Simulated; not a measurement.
# SnGeTe2: the cost of one run

Program: an electronic-structure code. PAW datasets, plane waves, zero pressure. The cell comes from a prototype generator: it can be a known phase or a hypothetical one. Spin polarisation is off.

**1. The system as given**

It is monoclinic, Cm (No. 8); conventional cell a = 7.946 Å, b = 4.298 Å, c = 7.444 Å, β = 108.2°, 30.18 Å³ an atom. Ge has 3 Te at 2.89 Å; Te has 1 Sn at 2.89 Å and 2 Ge at 2.89 Å; Sn has 3 Te at 2.89 Å; Te has 1 Ge at 2.89 Å and 2 Sn at 2.89 Å.

Structure file:

```xyz
4
Lattice="3.9730 -2.1488 0.0000 3.9730 2.1488 0.0000 -2.3243 0.0000 7.0713" Properties=species:S:1:pos:R:3 pbc="T T T"
Ge    2.8945    0.0000    3.5632
Te   -0.0663    0.0000    5.2018
Sn    0.0837    0.0000    0.0275
Te    5.0689    0.0000    1.6661
```

**2. Relaxation with PBE**

The input, input.yaml:

```yaml
crystal:
  lattice:
    - [3.97300188, -2.14875982, 0.0]
    - [3.97300188, 2.14875982, 0.0]
    - [-2.32427212, 0.0, 7.07133539]
  atoms:
    - { symbol: Ge, position: [0.51166521, 0.51166521, 0.5038884] }
    - { symbol: Te, position: [0.20683478, 0.20683478, 0.7356116] }
    - { symbol: Sn, position: [0.01166521, 0.01166521, 0.0038884] }
    - { symbol: Te, position: [0.70683478, 0.70683478, 0.23561159] }
kpoints:
  mp_grid: { grid: [6, 6, 4] }
hamiltonian:
  xc: pbe
scf:
  occupations: { method: fermi_dirac, width: 0.02 }
relax:
  f_tol: 0.005
  cell: {}
output:
  write_density: true
  write_potential: true
  elf: true
  volumetric_format: npy
```

The run is started by

```console
> dft run input.yaml --threads 2 --pin off --max-ram 29491MiB --backend cpu --events-out ev --progress --plain --runs-dir out
```

Q: Estimate wall time and peak memory on 2 threads of AMD EPYC 7R13 (Zen 3), shared host.

About 69 s, with a peak of 0.53 GiB.
